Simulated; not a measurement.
# SnO: a single-point run

Aim: a sound single-point run of SnO. The structure is shown as the input types it. The cell is built on a prototype (rocksalt) and needn't be the phase found in nature.

Program: an electronic-structure code. Level of theory: density functional or hybrid calculation with the settings of its input, plane waves (as first typed). These are calculated values, not measurements.

3 further runs of the same task are left out: 1 for a known fault of the program, 2 that didn't finish.

### Step 1. The starting structure

The structure is cubic, space group Fm-3m (No. 225). The conventional cell has a = 5.074 Å, b = 5.074 Å, c = 5.074 Å, α = 90.00°, β = 90.00°, γ = 90.00°. Sn (site symmetry m-3m) is surrounded by 6 O at 2.54 Å. O (site symmetry m-3m) has 6 Sn at 2.54 Å as nearest neighbours.

As a file:

```cif
data_structure
_symmetry_space_group_name_H-M 'P 1'
_symmetry_Int_Tables_number 1
_cell_length_a 3.5878
_cell_length_b 3.5878
_cell_length_c 3.5878
_cell_angle_alpha 60.000
_cell_angle_beta 60.000
_cell_angle_gamma 60.000
_cell_volume 32.66
loop_
_atom_site_label
_atom_site_type_symbol
_atom_site_fract_x
_atom_site_fract_y
_atom_site_fract_z
_atom_site_occupancy
Sn1 Sn 0.00000 0.00000 0.00000 1
O1 O 0.50000 0.50000 0.50000 1
```

### Step 2. The run

The input, input.yaml:

```yaml
crystal:
  lattice:
    - [0.0, 2.5369732561, 2.5369732561]
    - [2.5369732561, 0.0, 2.5369732561]
    - [2.5369732561, 2.5369732561, 0.0]
  atoms:
    - { symbol: Sn, position: [0.0, 0.0, 0.0] }
    - { symbol: O, position: [0.5, 0.5, 0.5] }
kpoints:
  mp_grid: { grid: [6, 6, 6] }
hamiltonian:
  xc: pbe
scf:
  occupations: { method: fixed }
  n_extra_bands: 4
  max_iter: 72
output:
  forces: true
  stress: true
  eigenvalues: true
basis:
  ecutwfc: 120
```

Run with:

```bash
dft run input.yaml --threads 4 --pin off --max-ram 3686MiB --backend cpu --events-out ev --progress --plain --runs-dir out
```

Q: Will this input give a usable result? If not, why, and what should change?

The program finished normally, with warnings (band overlap at count, cutoff below recommended, metallic iterate). It gives a pressure of 77 GPa, which is large; a structure far from rest gives such values too, whatever the setting.

In the input, basis.ecutwfc is 120. The basis cutoff is far too low: the plane waves can't represent the orbitals near the cores. The potentials' recommended cutoff is 420 eV.

The test: delete basis.ecutwfc (the default then holds).

Time and hardware: of two timed runs behind this (inputs of 2 atoms), the shorter took 2.8 s of wall time and the longer 3.2 s, on 4 threads (processor not recorded). For example: PBE single point, 3.2 s. The program was a development build.
